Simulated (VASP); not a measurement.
Write the native input for VASP 6.6.1 that does the following.

| Property | Result |
| --- | --- |
| Task | single point |
| Functional | B3LYP |
| Dispersion | TS |
| Potentials or basis | VASP PAW PBE potentials, release 64 (F, C) |
| Cutoff | 520 eV |
| k mesh | 1 × 1 × 1 |
| Occupations | gaussian, width 0.01 eV |
| Spin | no spin polarisation |
| Grid for exact exchange (PRECFOCK) | Fast |
| Exchange at q = 0 | truncated |
| Further INCAR settings | ALGO = Normal; EDIFF = 1e-06 |

F4C, in a box:

```
F C
1.0
    12.00000    0.00000    0.00000
     0.00000   11.00000    0.00000
     0.00000    0.00000   11.00000
F C
4 1
Direct
  0.41743 0.48525 0.59199
  0.58473 0.43738 0.54022
  0.44961 0.41150 0.41420
  0.50466 0.59232 0.45870
  0.48911 0.48162 0.50128
```

These files were run (other wordings do the same):

POSCAR

```
CF4
1.0
   12.0000000000      0.0000000000      0.0000000000
    0.0000000000     11.0000000000      0.0000000000
    0.0000000000      0.0000000000     11.0000000000
F C
4 1
Direct
    0.4174333300      0.4852545500      0.5919863600
    0.5847333300      0.4373818200      0.5402227300
    0.4496083300      0.4115000000      0.4141954500
    0.5046583300      0.5923181800      0.4586954500
    0.4891083300      0.4816181800      0.5012772700
```

INCAR.step1

```
PREC = Accurate ; ENCUT = 520
EDIFF = 1E-5 ; ISMEAR = 0
SIGMA = 0.01 ; LREAL = F
LASPH = T ; NELM = 60
ALGO = Normal ; ISIF = 2
LWAVE = T ; LCHARG = F
GGA = PE
```

INCAR.step2

```
PREC = Accurate ; ENCUT = 520
EDIFF = 1E-6 ; ISMEAR = 0
SIGMA = 0.01 ; LREAL = F
LASPH = T ; NELM = 60
ALGO = Normal ; ISIF = 2
LWAVE = F ; LCHARG = F
GGA = B3 ; LHFCALC = T
AEXX = 0.2 ; AGGAX = 0.72
AGGAC = 0.81 ; ALDAC = 0.19
PRECFOCK = Fast ; HFRCUT = -1
IVDW = 2 ; ISTART = 1
```

KPOINTS

```
regular mesh
0
Gamma
  1 1 1
```

Potentials or basis: VASP PAW PBE potentials, release 64 (F, C).

Run with:

```console
$ cat potpaw_PBE.64/F/POTCAR potpaw_PBE.64/C/POTCAR > POTCAR
$ cp INCAR.step1 INCAR
$ mpirun -np 1 vasp_gam > vasp.out
$ cp INCAR.step2 INCAR
$ mpirun -np 1 vasp_gam > vasp.out
```

It gave:

```
Largest force                   : 0.947 eV/Å
Gap between the frontier levels : 12.01 eV
Hirshfeld charges               : F -0.09; C +0.35 e
Dispersion energy per atom      : -0.002 eV
```

Caveat: the PAW data sets were made with another functional, which shifts forces and pressure a little.

It took 3.7 min on 1 thread of Intel(R) Xeon(R) Platinum 8488C (Sapphire Rapids), with other jobs on the host, peak memory 1.1 GiB.
